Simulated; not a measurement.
Computed with an electronic-structure code (plane waves, PAW, 500 eV cutoff): r²SCAN, scalar-relativistic, no spin polarisation, 6×6×6 k-mesh, Gaussian smearing of 0.05 eV. The datasets are the program's generated set soft_2.

A crystal of composition XSb, relaxed at this level of theory, gives this pattern between 10° and 80°.

Cu Kα1 powder pattern (kinematic, no thermal factors).
| 2θ (°) | relative intensity |
| --- | --- |
| 21.13 | 100 |
| 34.85 | 84 |
| 41.11 | 53 |
| 50.11 | 15 |
| 54.96 | 22 |
| 62.48 | 30 |
| 66.75 | 16 |
| 73.58 | 9 |
| 77.56 | 16 |

Question: Which lattice and cell does the pattern come from?

Answer: Cubic, space group F-43m (No. 216), a = 7.276 Å, b = 7.276 Å, c = 7.276 Å, α = 90.00°, β = 90.00°, γ = 90.00°. The line positions fix the lattice at most, not the space group, and lines under 1 % of the strongest aren't listed; this is the group of the computed cell.

The calculation on XSb, where X is one element, gave:

| Quantity | Value |
| --- | --- |
| Band gap | 1.54 eV |
| Smallest direct gap | 1.54 eV |
| Bader charges | X 1.62; Sb -1.62 e |
| f electrons (orthogonalised atomic orbitals) | X 0.15 |
| Formation energy from the elements (0 K, uncorrected) | -0.97 eV/atom |
| Bulk modulus (Birch–Murnaghan) | 35 GPa |
| Pressure derivative B0′ | 3.9 |
| Shear modulus (Hill) | 2.4 GPa |
| Young's modulus | 7.1 GPa |
| Poisson's ratio | 0.47 |
| Elastically stable | barely (least eigenvalue 1.8 GPa), so the shear moduli are uncertain |

Sites: X on 4a, Sb on 4d.

Question: Which element is X?
A. Ba
B. Ce
C. Cs
D. La

Answer: D. X is La, so the compound is LaSb.

This is a trial structure; measured cells of the compound in the Crystallography Open Database are in space group Fm-3m (rock salt).

Kohn–Sham gaps of semilocal functionals lie under measured ones, often by a third or more. These numbers lack spin–orbit coupling.

Wall times with 2 atoms in the input, where recorded: r2SCAN single point (6 runs), 1.4 to 8.7 s each; r2SCAN elastic-constant run, 26 s. They ran on 2 threads (processor not recorded). The times give a sense of scale, and aren't a controlled comparison. The program was a development build.
